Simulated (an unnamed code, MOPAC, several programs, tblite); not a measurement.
**LuN (rocksalt) from semi-empirical methods to plane-wave DFT**

LuN (rocksalt), relaxed with r2SCAN in the unnamed code, was computed with several methods. It is cubic, Fm-3m (No. 225); conventional cell a = 4.738 Å, 13.29 Å³ an atom. Lu has 6 N at 2.37 Å; N has 6 Lu at 2.37 Å. The values are computed, spin-unpolarised, and not measurements.

Space group Fm-3m (No. 225). a = 4.738 Å, b = 4.738 Å, c = 4.738 Å, α = 90.00°, β = 90.00°, γ = 90.00°
```csv
atom,site,symmetry,x,y,z
Lu,4a,m-3m,0.0000,0.0000,0.0000
N,4b,m-3m,0.5000,0.0000,0.0000
```

Gaps and times are for a single point on this cell; volume and bulk modulus come from each method's own relaxation or energy curve at fixed shape. Times are rough, from shared hosts (Arm Neoverse V1), and each method has its own mesh and cell size. PM7 (MOPAC): levels, charges or heat of formation failed a check of plausibility, so no values are given. A star marks a curve whose lowest point is an end point. PM6 (MOPAC), PM7 (MOPAC), GFN1-xTB (tblite), GFN2-xTB (tblite) treat a cluster of cells at its zone centre, which samples few k points: where these miss a band edge, the gap comes out too large for that reason alone. Gaps from k meshes are read at a limited set of points (mesh, symmetry points, PBE's band edges), so each method's own least gap may be somewhat smaller. xTB and the PM methods were fitted mostly to molecules, and can miss a solid's gap by electronvolts. d marks a direct gap, i an indirect one (no mark: not told apart), a dash a value that wasn't computed or didn't pass its checks.

```json
{"method": "light PBE (260 eV and a coarse mesh)", "kind": "light plane-wave", "gap (eV)": "overlap 0.06", "own volume (Å³/atom)": "–", "bulk modulus (GPa)": "–", "atoms computed": "2", "processor time": "0.71 s"}
{"method": "PBE", "kind": "semilocal", "gap (eV)": "overlap 0.15", "own volume (Å³/atom)": "13.49", "bulk modulus (GPa)": "170", "atoms computed": "2", "processor time": "2.3 s"}
{"method": "r2SCAN", "kind": "semilocal", "gap (eV)": "0.20 i", "own volume (Å³/atom)": "13.29", "bulk modulus (GPa)": "185", "atoms computed": "2", "processor time": "4.9 s"}
{"method": "GFN1-xTB (tblite)", "kind": "tight binding", "gap (eV)": "0.06", "own volume (Å³/atom)": "–", "bulk modulus (GPa)": "–", "atoms computed": "64"}
{"method": "GFN2-xTB (tblite)", "kind": "tight binding", "gap (eV)": "0.27", "own volume (Å³/atom)": "14.82*", "bulk modulus (GPa)": "47*", "atoms computed": "64"}
{"method": "PM6 (MOPAC)", "kind": "semi-empirical", "gap (eV)": "5.22", "own volume (Å³/atom)": "–", "bulk modulus (GPa)": "–", "atoms computed": "64"}
{"method": "PM7 (MOPAC)", "kind": "semi-empirical", "gap (eV)": "–", "own volume (Å³/atom)": "–", "bulk modulus (GPa)": "–", "atoms computed": "64"}
```

Against r2SCAN (0.20 eV) and with closed or daggered gaps left aside, the nearest gap at the points sampled is that of GFN2-xTB (tblite) (+0.07 eV) and the farthest that of PM6 (MOPAC) (+5.02 eV). r2SCAN is only a yardstick of convenience: semilocal gaps usually lie below measured ones, which GLLB-SC and hybrids aim to mend.

Volumes against r2SCAN's: PBE +1.5 %.

Runs without a result: PBE/single zeta (GPAW) (single point).

With PBE the bands overlap or touch, or nearly. Semilocal functionals can close a real gap, so this doesn't show a metal; small gaps of other methods may in turn close between the points read or with spin-orbit coupling, and the solid may be a semimetal.

The runs are scalar-relativistic, without spin-orbit coupling.
